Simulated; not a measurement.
# TlI: the cell at several levels of theory

An exercise on one series of results from a longer session: the logs are not shown, and one member is left open.

Code: an electronic-structure code. PAW datasets, plane waves, zero pressure. Calculated at 0 K for a non-magnetic cell.

### The cell

This is the cell as the run starts from it, not yet at rest; its lengths are not the crystal's.

Space group Pm-3m (No. 221), cubic; conventional cell a = 3.584 Å, 23.01 Å³ an atom. Around Tl lie 8 I at 3.10 Å; around I lie 8 Tl at 3.10 Å.

Structure file:

```xyz
2
Lattice="3.5835 0.0000 0.0000 0.0000 3.5835 0.0000 0.0000 0.0000 3.5835" Properties=species:S:1:pos:R:3 pbc="T T T"
Tl    0.0000    0.0000    0.0000
I     1.7918    1.7918    1.7918
```

The first run:

input.yaml reads:

```yaml
crystal:
  lattice:
    - [3.5835346012, 0.0, 0.0]
    - [0.0, 3.5835346012, 0.0]
    - [0.0, 0.0, 3.5835346012]
  atoms:
    - { symbol: Tl, position: [0.0, 0.0, 0.0] }
    - { symbol: I, position: [0.5, 0.5, 0.5] }
kpoints:
  mp_grid: { grid: [6, 6, 6] }
hamiltonian:
  xc: pbe
scf:
  occupations: { method: fermi_dirac, width: 0.02 }
relax:
  f_tol: 0.005
  cell: {}
```

The run is started by

```
$ dft run input.yaml --threads 2 --pin off --max-ram 2211MiB --backend cpu --events-out ev --progress --plain --runs-dir out
```

Among the steps run: Relaxation with PBE; Relaxation with r2SCAN; Relaxation with PBEsol; Relaxing with LDA; Relaxation with HSE06.

One of the session's tables, all rows but one given; the rest of the session is left out.

```
 level  a (Å)  volume (Å³/atom)
   PBE  4.288            39.411
r2SCAN  4.244            38.224
PBEsol  4.138            35.422
   LDA  4.064            33.567
 HSE06      ?                 ?
```

**Question.** Estimate the row for HSE06.

The run gave: a (Å): 4.276; volume (Å³/atom): 39.082. In the column «a (Å)» it lies between r2SCAN (4.244) and PBE (4.288).

The volume runs from LDA (least) to PBE (most), a spread of 17.4 %, or 5.5 % in length if all axes shared it alike. The meshes differ: PBE 6×6×6, r2SCAN 6×6×6, PBEsol 6×6×6, LDA 6×6×6, HSE06 4×4×4.

Wall times with 2 atoms in the input: PBEsol relaxation, 14 s; LDA relaxation, 14 s; r2SCAN relaxation, 36 s; PBE relaxation, 37 s; HSE06 relaxation, 2.3 min. They ran on 2 threads of Intel Xeon at 2.5 GHz (Skylake/Cascade Lake). The times give a sense of scale, and aren't a controlled comparison. The hosts were shared, so the times are rough. The program was a development build.
